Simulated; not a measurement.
Theory: DFT PBE, scalar-relativistic, plane waves, PAW. All cells share a 420 eV cutoff and Γ-centred k meshes spaced at most about 0.3 Å⁻¹ (about 0.25 or finer for metals, 2π included). No spin polarisation.

These are static total energies at zero pressure.

Two forms of LiC2 were relaxed alike.

1.

```
CELL_PARAMETERS angstrom
2.58954 0.00000 0.00000
-1.29477 2.24260 0.00000
0.00000 0.00000 3.50394
ATOMIC_POSITIONS crystal
Li 0.00000 0.00000 0.00000
C 0.33333 0.66667 0.50000
C 0.66667 0.33333 0.50000
```

2.

```
CELL_PARAMETERS angstrom
3.94309 -4.03163 0.00000
3.94309 4.03163 0.00000
0.00000 0.00000 2.62632
ATOMIC_POSITIONS crystal
Li 0.00000 0.50000 0.00000
Li 0.50000 0.00000 0.00000
C 0.00247 0.18219 0.50000
C 0.99753 0.81781 0.50000
C 0.18219 0.00247 0.50000
C 0.81781 0.99753 0.50000
```

**Question.** Which form is favoured at zero pressure, and by what margin per atom?

**Answer.** Cell 1 is lower, by 0.91 eV/atom. Cell 1 has the AlB2 type, space group P6/mmm (No. 191), 6.8 Å³/atom and no gap on its mesh; cell 2 has space group Cmmm (No. 65), 13.9 Å³/atom and no gap. Counting C atoms around Li (those within 1.25 times the shortest such distance or 1.15 times the sum of covalent radii), cell 1 has Li 12 and cell 2 has Li 4. Cell 1 holds C–C nets (shortest 1.50 Å); cell 2 holds C–C units of three or more atoms (shortest 1.45 Å). The denser one is the lower, and pressure would at first widen the difference. Even the lower one lies +0.18 eV/atom against the reference forms of the elements (uncorrected), so neither is stable at this level. In cell 1, Li has 12 C at 2.30 Å and 6 Li at 2.59 Å; around C lie 3 C at 1.50 Å and 6 Li at 2.30 Å. In cell 2, Li has 4 C at 2.22 Å and 2 Li at 2.63 Å; C has 2 C at 1.45–1.46 Å, 1 C at 2.05 Å and 2 Li at 2.22 Å. Both come from invented guesses.

In P6/mmm an odd number of electrons in the primitive cell allows no gap without spin; a larger cell or a magnetic state could open one. Cells relaxed within their symmetry can be saddle points.
